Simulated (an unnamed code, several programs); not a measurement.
Energy against volume for La₂YN₃, ordered on the rocksalt lattice (Immm) with 6 atoms a cell, at fixed shape and fractional coordinates, computed by several methods (PBE and r2SCAN, where shown, with plane waves in the unnamed code); the cell shown is that of r2SCAN. With free coordinates or axes held, a curve is too stiff, and on another method's shape its minimum isn't the method's own volume. Space group Immm (No. 71), orthorhombic; a = 3.641 Å, b = 5.170 Å, c = 11.030 Å in the conventional setting, 17.30 Å³ an atom. Around Y lie 6 N at 2.49–2.58 Å; around N lie 4 La at 2.57 Å and 2 Y at 2.58 Å; around La lie 6 N at 2.57–2.70 Å; around N lie 2 Y at 2.49 Å and 4 La at 2.59–2.70 Å. Computed, not measured; no magnetism was allowed, and whether the structure is a known phase isn't checked. Energies count from each curve's lowest point; fits are third-order Birch-Murnaghan.

```cif
data_structure
_symmetry_space_group_name_H-M 'P 1'
_symmetry_Int_Tables_number 1
_cell_length_a 6.3567
_cell_length_b 6.3567
_cell_length_c 6.3567
_cell_angle_alpha 146.717
_cell_angle_beta 132.015
_cell_angle_gamma 59.650
_cell_volume 103.80
loop_
_atom_site_label
_atom_site_type_symbol
_atom_site_fract_x
_atom_site_fract_y
_atom_site_fract_z
_atom_site_occupancy
Y1 Y 0.00000 0.00000 0.00000 1
N1 N 0.50000 0.00000 0.50000 1
La1 La 0.33506 0.33506 0.00000 1
N2 N 0.84553 0.34553 0.50000 1
La2 La 0.66494 0.66494 0.00000 1
N3 N 0.15447 0.65447 0.50000 1
```

**Question.** r2SCAN, on the shape of its own relaxed cell, gives
```csv
V (Å³/atom),E (meV/atom)
16.262,30.33
16.781,7.21
17.300,0.00
17.819,6.50
18.338,24.76
```
What equilibrium volume and bulk modulus follow?

**Answer.** V₀ = 17.30 Å³ an atom and B₀ = 141 GPa.

light PBE (260 eV, its own mesh), on the shape of the cell shown:

| V (Å³/atom) | E (meV/atom) |
| --- | --- |
| 15.916 | 58.82 |
| 16.608 | 18.05 |
| 17.300 | 0.00 |
| 17.992 | 3.63 |
| 18.684 | 32.85 |
| 19.376 | 73.54 |

The points scatter about a smooth fit, as a low cutoff and a light mesh can make them, so no fit is quoted.

**Question.** PBE, on the shape of its own relaxed cell, gives
```
V (Å³/atom)  E (meV/atom)
     16.333         28.40
     16.854          6.72
     17.375          0.00
     17.896          6.11
     18.418         23.26
```
What equilibrium volume and bulk modulus follow?

**Answer.** V₀ = 17.37 Å³ an atom and B₀ = 131 GPa.

Wall times with 6 atoms in the input, where recorded: PBE single point (11 runs), 1.1 to 12 s each; r2SCAN single point (5 runs), 20 s each. They ran on 2 threads of Intel Xeon Platinum 8488C (Sapphire Rapids). Launch command: `dft run input.yaml --threads 2 --pin off --max-ram 3686MiB --backend cpu --events-out ev --progress --plain --runs-dir out`. The times give a sense of scale, and aren't a controlled comparison. The hosts were shared with other jobs. The unnamed code was a development build.
